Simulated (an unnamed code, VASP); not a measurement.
# ZrO2 in VASP and in the unnamed code

File INCAR:

```
SYSTEM = ZrO2
  PREC = Accurate
  ENCUT = 520
  EDIFF = 1E-6
  ISMEAR = 0
  SIGMA = 0.01
  LREAL = .FALSE.
  LASPH = .TRUE.
  NELM = 100
  ALGO = Normal
  ISIF = 2
  LWAVE = .FALSE.
  LCHARG = .FALSE.
  LDIPOL = .TRUE.
  IDIPOL = 3
  DIPOL = 0.5 0.5 0.303
  GGA = PE
  NBANDS = 19
```

File KPOINTS:

```
Automatic mesh
0
G
  12 12 1
  0 0 0
```

POSCAR

```
ZrO2
1.0
    3.1308994373      0.0000000000      0.0000000000
   -1.5654497186      2.7114384494      0.0000000000
    0.0000000000      0.0000000000     29.6912573608
Zr O
1 2
Direct
    0.3333333333      0.6666666667      0.3031195308
    0.6666666667      0.3333333333      0.3420492487
    0.6666666667      0.3333333333      0.2641898129
```

Input for the unnamed code:

```yaml
crystal:
  lattice:
    - [3.1308994373, 0.0, 0.0]
    - [-1.5654497186, 2.7114384494, 0.0]
    - [0.0, 0.0, 29.6912573608]
  atoms:
    - { symbol: Zr, position: [0.3333333333, 0.6666666667, 0.3031195308] }
    - { symbol: O, position: [0.6666666667, 0.3333333333, 0.3420492487] }
    - { symbol: O, position: [0.6666666667, 0.3333333333, 0.2641898129] }
  periodic: [true, true, false]
kpoints:
  mp_grid: { grid: [12, 12, 1] }
hamiltonian:
  xc: pbe
scf:
  occupations: { method: fixed }
output:
  optics: { e_range: [0, 13], de: 0.05, sigma: 0.1, bands: auto }
```

Alike in both runs: task single point; functional PBE; k mesh 12 × 12 × 1; no spin polarisation.

|  | VASP | unnamed code |
| --- | --- | --- |
| version | VASP 6.6.1 | unnamed code |
| potentials or method | VASP PAW PBE potentials, release 64 (Zr_sv, O) | plane waves, PAW |
| plane-wave cutoff (eV) | 520 | 420 |
| occupations | gaussian, width 0.01 eV | fixed |
| valence electrons in the cell | 24 | 24 |

```tsv
	VASP	unnamed code	unnamed code less VASP
gap on the k mesh at the Fermi level (eV)	1.72	1.73	+0.011
```

As with any semilocal functional, this PBE gap is likely too small.

How long it took:

- unnamed code: 40 s of wall time on 4 threads of an Arm Neoverse V1, started by `dft run input.yaml --threads 4 --pin off --max-ram 5529MiB --backend cpu --events-out ev --progress --plain --runs-dir out`.

Each time is that of a single run on a shared host, so it is rough. A time includes anything else that the run computed. The unnamed code was a development build.
